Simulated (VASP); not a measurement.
Runs of VASP 6.6.1 on TiBe3. All rows change the cell; the cell of one of them follows. Symmetry: Fm-3m, No. 225, cubic system. Conventional cell: a = 5.462 Å, b = 5.462 Å, c = 5.462 Å, α = 90.00°, β = 90.00°, γ = 90.00°. Ti (site symmetry m-3m) is surrounded by 8 Be at 2.37 Å. Around Be (site symmetry -43m) lie 4 Ti at 2.37 Å and 4 Be at 2.37 Å. Be (site symmetry m-3m) has 8 Be at 2.37 Å as nearest neighbours. The cell was built by a generator and needn't be a form met in nature.

```tsv
task	cell	k mesh	cutoff (eV)	gap on the mesh (eV)	pressure (GPa)	relaxed volume (Å³/atom)
single point	species swapped into the NbFe3 type (Fm-3m, No. 225)	6 × 6 × 6	520	none	0.3	-
relaxation of cell and atoms	relaxed from: species swapped into the NbFe3 type (Fm-3m, No. 225)	6 × 6 × 6	600	none	0.0	10.20
single point	species swapped into the NbFe3 type (Fm-3m, No. 225)	14 × 14 × 14	520	none	(a)	-
relaxation of cell and atoms	relaxed from: species swapped into the NbFe3 type (Fm-3m, No. 225)	14 × 14 × 14	600	none	0.0	10.21
```

Alike in all rows: level PBE; potentials or basis VASP PAW PBE potentials, release 64 (Ti_sv, Be); no spin polarisation; smearing gaussian 0.1 eV.

Problem. Fill in the values left out.

Solution. (a) 0.1.

A gap of «none» marks a metal or a gap under the smearing width.

Wall-clock times with 4 atoms in the input: PBE cell relaxation (2 runs), 21 to 48 s each; PBE single point (2 runs), 10 to 85 s each. They ran on one MPI rank of Intel Xeon 6975P-C (Granite Rapids). Launch command: `mpirun -np 1 vasp_std > vasp.out`. Each time covers all that its run computed. The hosts were shared, so the times are rough.
